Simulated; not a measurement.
Method: DFT PBE, scalar-relativistic, plane waves, PAW. Settings: cutoff 420 eV, Γ-centred meshes spaced at most about 0.3 Å⁻¹, and about 0.25 Å⁻¹ or finer for metals (2π included), Gaussian smearing. No spin polarisation.

Each guess is relaxed in cell and atoms at zero pressure, on a coarse mesh first where it starts far from rest and then on a converged one. The steps can't lower the symmetry of the start, but it can rise. Energies are static (0 K, no zero-point motion).

Two unrelaxed guesses for PC₄:

Guess 1.

Space group I4/mmm (No. 139). a = 4.008 Å, b = 4.008 Å, c = 9.825 Å, α = 90.00°, β = 90.00°, γ = 90.00°
```
atom  site  symmetry       x       y       z
   P    2a     4/mmm  0.0000  0.0000  0.0000
   C    4d      -4m2  0.5000  0.0000  0.2500
   C    4e       4mm  0.0000  0.0000  0.3849
```

Guess 2.

Space group I4/m (No. 87). a = 5.911 Å, b = 5.911 Å, c = 3.670 Å, α = 90.00°, β = 90.00°, γ = 90.00°
```json
{"atom": "P", "site": "2a", "symmetry": "4/m..", "x": "0.0000", "y": "0.0000", "z": "0.0000"}
{"atom": "C", "site": "8h", "symmetry": "m..", "x": "0.2047", "y": "0.3966", "z": "0.0000"}
```

Task: Which guess leads to the lower structure, and by how much?

Result: Guess 2 ends lower, by 1.32 eV/atom. Guess 1: I4/mmm at 15.8 Å³/atom → I4/mmm at 9.4 Å³/atom; Guess 2: I4/m at 12.8 Å³/atom → I4/mmm at 10.1 Å³/atom. Counting C atoms around P (those within 1.25 times the shortest such distance or 1.15 times the sum of covalent radii, 1.27 where that leaves under three), the end of guess 1 has P 2 and the end of guess 2 has P 4. The end of guess 1 holds C–C nets (shortest 1.63 Å); the end of guess 2 holds P–P chains (shortest 2.46 Å) and C–C chains (shortest 1.39 Å). End of guess 1. Conventional cell: a = 2.913 Å, c = 11.132 Å. P is surrounded by 2 C at 2.06 Å; around C on a site of symmetry -4m2 lie 4 C at 1.63 Å and 4 C at 2.06 Å; C on a site of symmetry 4mm has 4 C at 1.63 Å and 1 P at 2.06 Å. End of guess 2. Conventional cell: a = 6.398 Å, c = 2.459 Å. P is surrounded by 4 C at 1.94 Å and 2 P at 2.46 Å; C is surrounded by 2 C at 1.39 Å and 1 P at 1.94 Å.

Ends held by symmetry can be saddle points. Neither end is the lowest form computed: that has space group P6/mmm (No. 191) and lies 0.41 eV/atom below the better end. Even the lowest of the cells shown lies +0.60 eV/atom against the elements. In I4/mmm at 10.1 Å³/atom, I4/mmm at 9.4 Å³/atom an odd number of electrons in the primitive cell allows no gap without spin; a larger cell or a magnetic state could open one. Some candidate types were left out of the draw beforehand, so a known form may be missing.
